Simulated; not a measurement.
Lattice vibrations of AlGaSbN at Γ

Computed with DFT PBE, scalar-relativistic, plane waves, PAW. Settings: 420 eV plane-wave cutoff, Γ-centred 12×12×8 mesh, Fermi-Dirac smearing of 0.15 eV. No spin polarisation. Phonons by linear response, acoustic sum rule imposed.

Relaxed structure:
```
Al Ga Sb N
1.0
     3.19789    0.00000    0.00000
     0.00000    4.08369    0.00000
     0.00000    0.00000    5.84530
Al Ga Sb N
1 1 1 1
Direct
  0.50000 0.50000 0.41304
  0.00000 0.00000 0.12561
  0.50000 0.00000 0.71682
  0.00000 0.50000 0.24453
```

The cell was built by swapping an element in a database structure (itself possibly hypothetical) and relaxing; it need not be the stable form of this composition. In a metal, frequencies and elastic constants depend on the k mesh and the smearing, soft modes and shear constants most.

Optical modes at Γ; i marks an imaginary frequency:
```
frequency (THz) degeneracy
           2.37           1
           3.01           1
           4.19           1
           4.85           1
           7.07           1
           7.60           1
           8.43           1
          15.08           1
          21.50           1
```

All 9 optical modes at Γ are real: no displacement of atoms at fixed cell lowers the energy to second order. Strains and modes at other wave vectors aren't tested by this run.

Cost: 1 run of about 11 core-minutes, on Intel Xeon Platinum 8259CL (Skylake/Cascade Lake) (shared hosts).